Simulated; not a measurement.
## Pressure against volume in Si7B

It was reached by relaxing an invented guess, and it needn't be the stable form of this composition.

Theory: DFT PBE, scalar-relativistic, plane waves, PAW. Plane waves to 420 eV, a 6×6×6 mesh through Γ for the 8-atom cell and 0.10 eV Gaussian smearing; no spin polarisation.

```cif
data_structure
_symmetry_space_group_name_H-M 'P-43m'
_symmetry_Int_Tables_number 215
_cell_length_a 5.2640
_cell_length_b 5.2640
_cell_length_c 5.2640
_cell_angle_alpha 90.000
_cell_angle_beta 90.000
_cell_angle_gamma 90.000
_cell_volume 145.87
loop_
_atom_site_label
_atom_site_type_symbol
_atom_site_symmetry_multiplicity
_atom_site_Wyckoff_symbol
_atom_site_fract_x
_atom_site_fract_y
_atom_site_fract_z
_atom_site_occupancy
Si1 Si 4 e 0.22687 0.22687 0.22687 1
Si2 Si 3 c 0.00000 0.50000 0.50000 1
B1 B 1 a 0.00000 0.00000 0.00000 1
```

The cell was set to several volumes, with shape and atoms relaxed at each where symmetry leaves them free. Pressure is positive in compression, and energies count from the lowest row. No row has a gap on its mesh.

| row | V (Å³/atom) | P (GPa) | ΔE (meV/atom) |
| --- | --- | --- | --- |
| 1 | 16.045 | 15.98 | 98.0 |
| 2 | 16.592 | 11.03 | 52.1 |
| 3 | 17.139 | ? | ? |
| 4 | 17.686 | 3.14 | 5.2 |
| 5 | 18.233 | 0.00 | 0.0 |
| 6 | 18.780 | -2.69 | 4.7 |
| 7 | 19.327 | -4.98 | 18.0 |
| 8 | 20.057 | -7.51 | 46.7 |

Task: Find B = −V·ΔP/ΔV from rows 4 and 6 and from rows 1 and 2, and from the two its slope B′ and its value B0 at zero pressure.

Result: Rows 4 and 6 give −(17.686 + 18.780)/2 × (-2.69 − (3.14))/(18.780 − 17.686) = 97.2 GPa at a mean pressure of 0.23 GPa. Rows 1 and 2 give −(16.045 + 16.592)/2 × (11.03 − (15.98))/(16.592 − 16.045) = 147.7 GPa at a mean pressure of 13.50 GPa. So B′ = (147.7 − 97.2)/(13.50 − (0.23)) = 3.81 and B0 = 97.2 − 3.81 × (0.23) = 96.3 GPa. A third-order Birch–Murnaghan fit to all the energies gives B0 = 96.3 GPa and B′ = 4.1.

Task: Estimate the pressure and energy of row 3.

Result: From row 5, V0 = 18.233 × (1 + (0.00)/96.3) = 18.233 Å³/atom. Murnaghan's form P = (B0/B′)·[(V0/V)^B′ − 1] gives (96.3/3.81) × [(18.233/17.139)^3.81 − 1] = 6.72 GPa; the computed pressure is 6.78 GPa, so the estimate is off by -0.06 GPa. The work of compression from row 4, with the mean of the two pressures, gives ΔE = 5.2 + (6.72 + 3.14)/2 × (17.686 − 17.139)/160.2 × 1000 = 22.0 meV/atom (1 eV/Å³ = 160.2 GPa); the computed value is 21.9 meV/atom.

The cell is a metal run without spin; a magnetic state may lie lower. All volumes keep the k mesh of the relaxed cell. A later test with randomly moved atoms came back to the same energy, though modes that don't fit the test's cell weren't probed.

Wall time of the runs with 8 atoms in the input, where recorded: PBE relaxation (7 runs), 5 to 6.8 s each; PBE cell relaxation (2 runs), 4 to 11 s each. They ran on one thread of AMD EPYC 9R45 (Zen 5). Launch command: `dft run input.yaml --threads 1 --pin off --max-ram 2560MiB --backend cpu --events-out ev --progress --plain --runs-dir out`. The times give a sense of scale, and aren't a controlled comparison. The hosts were shared with other jobs. The program was a development build.
